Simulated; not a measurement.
All numbers below come from an electronic-structure code, DFT PBE, scalar-relativistic, plane waves, PAW. All cells share a 420 eV cutoff and Γ-centred k meshes spaced about 0.3 Å⁻¹ or finer (0.25 for metals, 2π included). No spin polarisation.

A search over trial structures of Ta₂SiO₃ gave this relaxed cell.

```yaml
crystal:
  lattice:
    - [5.01499, 0.00000, 0.00000]
    - [-0.12254, 5.05752, 0.00000]
    - [-0.09162, -0.05485, 6.78120]
  atoms:
    - { symbol: Ta, position: [0.72240, 0.00923, 0.80292] }
    - { symbol: Ta, position: [0.28049, 0.50256, 0.79876] }
    - { symbol: Ta, position: [0.27760, 0.99077, 0.19708] }
    - { symbol: Ta, position: [0.71951, 0.49744, 0.20123] }
    - { symbol: Si, position: [0.50269, 0.75104, 0.50627] }
    - { symbol: Si, position: [0.49732, 0.24896, 0.49373] }
    - { symbol: O, position: [0.99536, 0.26220, 0.73340] }
    - { symbol: O, position: [0.01085, 0.76524, 0.84424] }
    - { symbol: O, position: [0.49167, 0.24894, 0.98459] }
    - { symbol: O, position: [0.00464, 0.73780, 0.26660] }
    - { symbol: O, position: [0.98915, 0.23476, 0.15576] }
    - { symbol: O, position: [0.50833, 0.75106, 0.01541] }
```

Task: Is this structure dynamically stable?

Result: As far as tested, yes. The phonons at Γ show no imaginary mode. (Phonon run: 6×6×6 k mesh, Gaussian smearing of 0.10 eV.) After random moves of the atoms it relaxes back. Other q points weren't tested. The optical modes at Γ run from 60 to 766 cm⁻¹. Ta on its first site is surrounded by 2 O at 1.92–1.94 Å, 1 O at 2.10 Å, 1 O at 2.22 Å and 2 Si at 2.61–2.68 Å; Ta on its second site has 2 O at 1.90–1.94 Å, 2 O at 2.10–2.21 Å and 2 Si at 2.61–2.68 Å; Si is surrounded by 2 Si at 2.52–2.54 Å and 4 Ta at 2.61–2.68 Å; O on its first site is surrounded by 2 Ta at 1.90–1.92 Å; 2 more sites not described.

These runs have no spin–orbit coupling, which can matter for Ta. Phonons of metals hang on the k mesh and the smearing.

Wall-clock times, where recorded: PBE cell relaxation (12 atoms), 5.8 min on one thread; PBE phonon run, 9.5 min on 3 threads. They ran on Intel Xeon Platinum 8488C (Sapphire Rapids). Launch command of the longer: `dft run input.yaml --threads 3 --pin off --max-ram 7680MiB --backend cpu --events-out ev --progress --plain --runs-dir out`. This isn't a like-for-like benchmark. The hosts were shared, and the program was a development build.
